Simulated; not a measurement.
Levels of theory for LaAs (honeycomb monolayer)

All numbers come from a PAW code. The cell comes from a prototype generator: it can be a known phase or a hypothetical one. No magnetic order is allowed.

Structure: LaAs (honeycomb monolayer), at its r2SCAN minimum. The sheet's in-plane cell has a = 4.947 Å, b = 4.947 Å (γ = 120.0°), and its outermost atoms lie 0.00 Å apart along the normal. La is surrounded by 3 As at 2.86 Å; As is surrounded by 3 La at 2.86 Å.

```
CELL_PARAMETERS angstrom
4.94710 0.00000 0.00000
-2.47355 4.28432 0.00000
0.00000 0.00000 24.60000
ATOMIC_POSITIONS crystal
La 0.33333 0.66667 0.33329
As 0.66667 0.33333 0.33338
```
Periodic in the plane only; c spans the vacuum.

Relaxed lattice by functional, symmetry kept:

| functional | k mesh | a (Å) | thickness (Å) |
| --- | --- | --- | --- |
| PBE | 6×6×1 | 4.953 | 0.00 |
| r2SCAN | 6×6×1 | 4.947 | 0.00 |
| PBEsol | 6×6×1 | 4.901 | 0.00 |
| LDA | 6×6×1 | 4.866 | 0.00 |
| HSE06 | 6×6×1 | 4.940 | 0.00 |

Gaps on the r2SCAN cell, each the least over its mesh and the special points:

| level | k mesh | gap (eV) | kind | edges | least direct gap (eV) |
| --- | --- | --- | --- | --- | --- |
| LDA | 6×6×1 | 1.15 | indirect | K → Γ | 1.54 |
| PBE | 6×6×1 | 1.22 | indirect | K → Γ | 1.58 |
| PBE+SOC | 6×6×1 | 1.17 | indirect | K → Γ | 1.47 |
| r2SCAN | 6×6×1 | 1.62 | indirect | K → Γ | 1.83 |
| HSE06 | 6×6×1 | 1.96 | indirect | K → Γ | 2.19 |
| HSE06+SOC | 6×6×1 | 1.90 | indirect | K → Γ | 2.07 |
| PBE0 | 6×6×1 | 2.66 | indirect | K → Γ | 2.88 |

PBE, PBE+SOC: smearing of 0.02 eV; the others have fixed occupations.
Wave cutoffs: 420 eV, 500 eV (r2SCAN). Set aside, since their points miss a band edge that the other levels read or their mesh is too coarse: LC-ωPBE, Hartree-Fock.

With HSE06 the valence top lies at K and the conduction bottom at Γ, 1.96 eV higher; the smallest vertical gap, at K, is 2.19 eV. Spin-orbit coupling changes the PBE gap by -0.05 eV, to 1.17 eV. Spin-orbit coupling changes the HSE06 gap by -0.05 eV, to 1.90 eV.

r2SCAN covers 54 % of the step from PBE to HSE06. Spin-orbit coupling moves the least or the direct gap by up to 0.12 eV, so it has to be included where a tenth of an eV counts. Among these functionals the gap stays indirect.

Only the levels marked +SOC include spin-orbit coupling.
